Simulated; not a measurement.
Theory: DFT PBE, scalar-relativistic, plane waves, PAW. Settings: cutoff 420 eV, Γ-centred meshes spaced at most about 0.3 Å⁻¹, and about 0.25 Å⁻¹ or finer for metals (2π included), Gaussian smearing. Spin is collinear in cells that carry moments; the others ran without spin or lost their moments.

All energies are static (0 K, no zero-point motion).

Question: Order these relaxed structures of Sn3Ru by energy, lowest first, with the energy over the lowest of them.
A.
(parallel moments up to 0.7 μB)
Space group Pm-3m (No. 221). a = 5.160 Å, b = 5.160 Å, c = 5.160 Å, α = 90.00°, β = 90.00°, γ = 90.00°
```json
{"atom": "Sn", "site": "3c", "symmetry": "4/mm.m", "x": "0.0000", "y": "0.5000", "z": "0.5000"}
{"atom": "Ru", "site": "1b", "symmetry": "m-3m", "x": "0.5000", "y": "0.5000", "z": "0.5000"}
```

B.
(no moments)
Space group P4/mmm (No. 123). a = 4.869 Å, b = 4.869 Å, c = 3.708 Å, α = 90.00°, β = 90.00°, γ = 90.00°
```csv
atom,site,symmetry,x,y,z
Sn,2f,mmm.,0.0000,0.5000,0.0000
Sn,1b,4/mmm,0.0000,0.0000,0.5000
Ru,1d,4/mmm,0.5000,0.5000,0.5000
```

C.
(no moments)
Space group Cmcm (No. 63). a = 4.152 Å, b = 9.589 Å, c = 8.809 Å, α = 90.00°, β = 90.00°, γ = 90.00°
```json
{"atom": "Sn", "site": "4c", "symmetry": "m2m", "x": "0.5000", "y": "0.0741", "z": "0.2500"}
{"atom": "Sn", "site": "8f", "symmetry": "m..", "x": "0.0000", "y": "0.1437", "z": "0.5504"}
{"atom": "Ru", "site": "4c", "symmetry": "m2m", "x": "0.0000", "y": "0.2774", "z": "0.2500"}
```

Answer: C (0 meV/atom), A (365 meV/atom), B (481 meV/atom). Forms: C Cmcm; A ReO3 type, Pm-3m; B P4/mmm. Counting all near atoms (those within 1.25 times the shortest distance at each site; a plus sign parts nearer from farther groups; a slash parts the counts of unlike sites): C has Sn 12/3+10, Ru 9; A has Sn 2, Ru 6; B has Sn 8+6, Ru 8+6. All come from invented guesses.

Another magnetic order may lie lower. Cells relaxed within their symmetry can be saddle points. Some candidate types were left out of the draw beforehand, so a known form may be missing.
